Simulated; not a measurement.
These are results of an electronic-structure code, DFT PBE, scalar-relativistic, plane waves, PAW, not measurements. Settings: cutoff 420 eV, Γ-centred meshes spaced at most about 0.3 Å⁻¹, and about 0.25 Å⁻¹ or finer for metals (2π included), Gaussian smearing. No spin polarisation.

Temperature and zero-point effects are left out.

Task: Which of these relaxed structures of GaCu3Au is the lowest in energy?
A.

```cif
data_structure
_symmetry_space_group_name_H-M 'Pm-3m'
_symmetry_Int_Tables_number 221
_cell_length_a 4.7996
_cell_length_b 4.7996
_cell_length_c 4.7996
_cell_angle_alpha 90.000
_cell_angle_beta 90.000
_cell_angle_gamma 90.000
_cell_volume 110.57
loop_
_atom_site_label
_atom_site_type_symbol
_atom_site_symmetry_multiplicity
_atom_site_Wyckoff_symbol
_atom_site_fract_x
_atom_site_fract_y
_atom_site_fract_z
_atom_site_occupancy
Ga1 Ga 1 a 0.00000 0.00000 0.00000 1
Cu1 Cu 3 c 0.00000 0.50000 0.50000 1
Au1 Au 1 b 0.50000 0.50000 0.50000 1
```

B.

```cif
data_structure
_symmetry_space_group_name_H-M 'Cmmm'
_symmetry_Int_Tables_number 65
_cell_length_a 5.0033
_cell_length_b 8.0373
_cell_length_c 4.5101
_cell_angle_alpha 90.000
_cell_angle_beta 90.000
_cell_angle_gamma 90.000
_cell_volume 181.36
loop_
_atom_site_label
_atom_site_type_symbol
_atom_site_symmetry_multiplicity
_atom_site_Wyckoff_symbol
_atom_site_fract_x
_atom_site_fract_y
_atom_site_fract_z
_atom_site_occupancy
Ga1 Ga 2 a 0.00000 0.00000 0.00000 1
Cu1 Cu 2 d 0.00000 0.00000 0.50000 1
Cu2 Cu 4 e 0.25000 0.75000 0.00000 1
Au1 Au 2 c 0.50000 0.00000 0.50000 1
```

C.

```cif
data_structure
_symmetry_space_group_name_H-M 'Pm-3m'
_symmetry_Int_Tables_number 221
_cell_length_a 4.4452
_cell_length_b 4.4452
_cell_length_c 4.4452
_cell_angle_alpha 90.000
_cell_angle_beta 90.000
_cell_angle_gamma 90.000
_cell_volume 87.84
loop_
_atom_site_label
_atom_site_type_symbol
_atom_site_symmetry_multiplicity
_atom_site_Wyckoff_symbol
_atom_site_fract_x
_atom_site_fract_y
_atom_site_fract_z
_atom_site_occupancy
Ga1 Ga 1 b 0.50000 0.50000 0.50000 1
Cu1 Cu 3 c 0.00000 0.50000 0.50000 1
Au1 Au 1 a 0.00000 0.00000 0.00000 1
```

Result: B. The next of these, C, lies 174 meV/atom higher. Forms: B Cmmm; C antiperovskite type, Pm-3m; A antiperovskite type, Pm-3m. Counting all near atoms (those within 1.25 times the shortest distance at each site; a plus sign parts nearer from farther groups; a slash parts the counts of unlike sites): B has Ga 6, Cu 2+2/4, Au 2; C has Ga 6, Cu 2, Au 12+8; A has Ga 12+8, Cu 2, Au 6. All come from invented guesses. Even the lowest of the cells shown lies +0.44 eV/atom against the elements.

Spin–orbit coupling, which can matter for Au, is left out. Cells relaxed within their symmetry can be saddle points. Some candidate types were left out of the draw beforehand, so a known form may be missing.
